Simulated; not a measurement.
**KMnF3, settings compared**

Run with:

```bash
dft run input.yaml --threads 1 --pin off --max-ram 2560MiB --backend cpu --events-out ev --progress --plain --runs-dir out
```

The input file (plane waves):

```yaml
crystal:
  lattice:
    - [4.263265, -0.075123, 0.011948]
    - [-0.075123, 4.218201, -0.050906]
    - [0.011948, -0.050906, 4.194704]
  atoms:
    - { symbol: Mn, position: [0.513379, 0.486519, 0.491895], spin: 4.1 }
    - { symbol: F, position: [0.016857, 0.489629, 0.514283] }
    - { symbol: F, position: [0.504022, 0.016208, 0.50152] }
    - { symbol: F, position: [0.498897, 0.505938, 0.99296] }
    - { symbol: K, position: [0.007164, 0.994161, 0.01024] }
kpoints:
  mp_grid: { grid: [4, 4, 4], shift: [0.5, 0.5, 0.5] }
magnetization:
  spin_polarized: true
scf:
  occupations: { method: fermi_dirac, width: 0.1084 }
hamiltonian:
  pseudopotentials: { kind: paw }
  xc: r2scan
  hubbard:
    projectors: all-electron-ortho-atomic
    sites: [{ species: Mn, l: d, u_eff: 1.23 }]
basis:
  ecutwfc: 500
output:
  forces: true
  stress: true
  eigenvalues: true
```

Origin of the cell: a strained cell with displaced atoms, so it need not be a known compound.

Output of this run (shortened):

```
Mn: projections on atomic orbitals take those of the free atom [Ne] 3s2 3p6 3d5 4s2, of charge +0.00 (hamiltonian.pseudopotentials.projection_atoms); the dataset's partial waves leave at most […]
F: projections on atomic orbitals take those of the free atom [He] 2s2 2p5, of charge +0.00 (hamiltonian.pseudopotentials.projection_atoms); the dataset's partial waves leave at most 1.6e-8 o […]
K: projections on atomic orbitals take those of the free atom [Ne] 3s2 3p6 4s1, of charge +0.00 (hamiltonian.pseudopotentials.projection_atoms); the dataset's partial waves leave at most 2.3e […]
Pseudopotentials: kind: paw
Pseudopotential: Mn, paw, valence charge 15, recommended cutoff 500 eV (meta_gga), Mn.paw
Pseudopotential: F, paw, valence charge 7, recommended cutoff 500 eV (meta_gga), F.paw
Pseudopotential: K, paw, valence charge 9, recommended cutoff 500 eV (meta_gga), K.paw
Functional definition: r2SCAN
  exchange = r2scan_x(k0 = k0, k1 = k1, a1 = a1)
  correlation = r2scan_c
Crystal: 5 atoms, lattice volume = 75.399 Å³
[… 16 lines left out …]
Initial density: superposition of atomic densities (chi_scale 0.1, normalization cell, long waves kept (reshape's long-wave potential 0.00 eV rms))
Starting moments: Σ|m| = 4.1 μB on 1 of 5 sites
Functional: x = r2scan, c = r2scan; τ floored in thin density (d = 2e-4 eV/Å³)
SCF iter   1: F=—  HF=-7895.432925 eV  Δρ=3.85e-1  dr2=2.23e2  dr2_τ=1.11e0  dr2_m=9.82e0  M=2.214 μB ∫|m|=2.215 μB
SCF iter   2: F=—  HF=-7880.068874 eV  Δρ=1.01e-1  dr2=4.37e0  dr2_τ=7.78e-1  dr2_m=2.91e0  M=5.000 μB ∫|m|=5.000 μB  defer=64  κ⁻¹=1.0e0(r=1)
SCF iter   3: F=—  HF=-7878.482147 eV  Δρ=2.94e-2  dr2=1.54e0  dr2_τ=3.89e-2  dr2_m=1.34e-2  M=5.000 μB ∫|m|=5.009 μB  defer=33  κ⁻¹=1.0e-3(r=2)
SCF iter   4: F=—  HF=-7880.441000 eV  Δρ=1.36e-2  dr2=2.13e-1  dr2_τ=8.99e-3  dr2_m=4.15e-2  M=5.000 μB ∫|m|=5.011 μB  defer=48
SCF iter   5: F=—  HF=-7880.909110 eV  Δρ=5.25e-3  dr2=9.51e-2  dr2_τ=1.60e-3  dr2_m=7.22e-4  M=5.000 μB ∫|m|=5.013 μB  defer=60  κ⁻¹=1.0e0(r=1)
[… 6 lines left out …]
SCF iter  12: F=—  HF=-7881.742989 eV  Δρ=3.26e-5  dr2=1.87e-6  dr2_τ=6.43e-8  dr2_m=3.85e-8  M=5.000 μB ∫|m|=5.009 μB  defer=60  κ⁻¹=6.5e-6(r=8)
SCF iter  13: F=—  HF=-7881.742991 eV  Δρ=1.60e-5  dr2=5.63e-7  dr2_τ=1.32e-8  dr2_m=2.15e-9  M=5.000 μB ∫|m|=5.009 μB  defer=60  κ⁻¹=5.0e-6(r=8)
SCF iter  14: F=—  HF=-7881.742992 eV  Δρ=7.00e-6  dr2=6.45e-8  dr2_τ=2.08e-9  dr2_m=3.36e-9  M=5.000 μB ∫|m|=5.009 μB  κ⁻¹=1.0e-6(r=8)
SCF iter  15: F=—  HF=-7881.742992 eV  Δρ=3.77e-6  dr2=2.78e-8  dr2_τ=7.26e-10  dr2_m=5.69e-10  M=5.000 μB ∫|m|=5.009 μB  κ⁻¹=4.4e-7(r=8)
SCF iter  16: F=-7881.742992 eV  HF=-7881.742992 eV  Δρ=1.66e-6  dr2=6.70e-9  dr2_τ=1.07e-10  dr2_m=6.39e-11  M=5.000 μB ∫|m|=5.009 μB
SCF 1 converged in 16 iterations: F = -7881.742992 eV  dr2 = 6.70e-9
this state was not tested for a lower state beside it, because the mixer in use, unlike msr1, does not test its closes by its own steps (another_mixer; see scf.mixing.algorithm and scf.lower_state_search)
SCF converged after 16 iterations
Magnetization: 5.0000 μB (25.0000 up, 20.0000 down)
Absolute magnetization: 5.0095 μB (∫|ρ↑−ρ↓|, with the PAW one-centre terms)
Spin contamination: 0.0039 ħ² per cell (⟨S²⟩ above its minimum at these occupations)
Per-site moments (μB) at R_I (Å): [(4.119999, 0.818688), (0.058997, 0.874156), (0.062070, 0.818688), (0.061326, 0.865421), (-0.000187, 1.211326)]
Free energy (F): -7881.742992 eV
Harris-Foulkes:  -7881.742992 eV  (|F-HF|=6.71e-9)
Internal energy: -7881.742992 eV  (E = F + TS)
E sigma→0 (E₀):  -7881.742992 eV
Entropy (-TS):   -0.000000 eV (-0.000 meV/atom)
Fermi energy:    7.548394 eV
--- Per-component energies (eV) ---
  E_band       = -581.515618
  E_kinetic    = 1177.033237
  E_local      = -5017.182000  (includes V_loc(G=0)·N_el)
  E_nonlocal   = 490.825992
  E_hartree    = 1990.068427
  E_xc         = -478.773504
  E_vxc        = -692.773697  (∫ρ·V_xc dr)
  E_hubbard    = 0.141147  (on-site DFT+U / exact-exchange correction)
  E_vhub       = -2.920862  (the Hubbard potential's part of the band-sum identity)
  E_paw        = -2718.105888  (= ΣΔE_a)
  E_vpaw       = -564.674042  (= ΣTr[D̂ρ^β])
  E_aug_tail   = 0.003064  (compensation charges beyond the density's cutoff)
  E_vtau       = 48.034074  (kinetic-family band-sum trace: ∫τ·v_τ [+ j·A + Jᵃ·Aᵃ] dr)
[… 7 lines left out …]
  atom   2  F     -0.245679     0.110948    -0.135666
  atom   3  F      0.078323    -1.078166    -0.070769
  atom   4  F      0.107481     0.072431     0.182279
  atom   5  K      0.053125    -0.011473    -0.091827
  max |Σ_I F_I| component: 7.09e-4 eV/Å
--- Stress (GPa, compression-positive) ---
       -2.079431       0.848602      -0.089335
        0.848602       0.343861       0.527181
       -0.089335       0.527182      -0.972806
  P = ⅓ Tr σ = -0.9028 GPa (-9.028 kbar)
Occupation matrices written to <dir>
```

The same input was run again with these changes:

1. `hamiltonian.hubbard` { projectors: all-electron-ortho-atomic, sites: [{ species: Mn, l: d, u_eff: 1.23 }] } → { sites: [{ species: Mn, l: d, u_eff: 8.0 }], double_counting: fll }
2. `scf.algorithm` default → density_mixing; `scf.lower_state_search` default → "off"
3. `kpoints.mp_grid.grid` [4, 4, 4] → [5, 5, 5]
4. `hamiltonian.hubbard` { projectors: all-electron-ortho-atomic, sites: [{ species: Mn, l: d, u_eff: 1.23 }] } → { sites: [{ species: Mn, l: d, u_eff: 20.0 }] }; `scf.max_iter` default → 75

```
 run        end  SCF iterations  P (GPa)  max force component (eV/Å)  moment (μB)  ΔE(σ→0) (meV/atom)
base  converged              16    -0.90                       1.078         5.00                   0
   1  converged              15     0.96                       1.354         5.00                   –
   2  converged              16    -0.90                       1.078         5.00                0.00
   3  converged              16    -0.90                       1.078         5.00                0.00
   4  converged              15     3.46                       1.670         5.00                   –
```

Energies are compared only where functional, datasets, charge and starting cell are the same.

Not properties of the system: run 4 (an enormous U).

Caveats of the base run: one start, so the magnetic state may not be the lowest.

Time of the base run: 76 s on 1 thread of Arm Neoverse V1, on a shared host, peak memory 0.59 GiB, from the program's own first density.
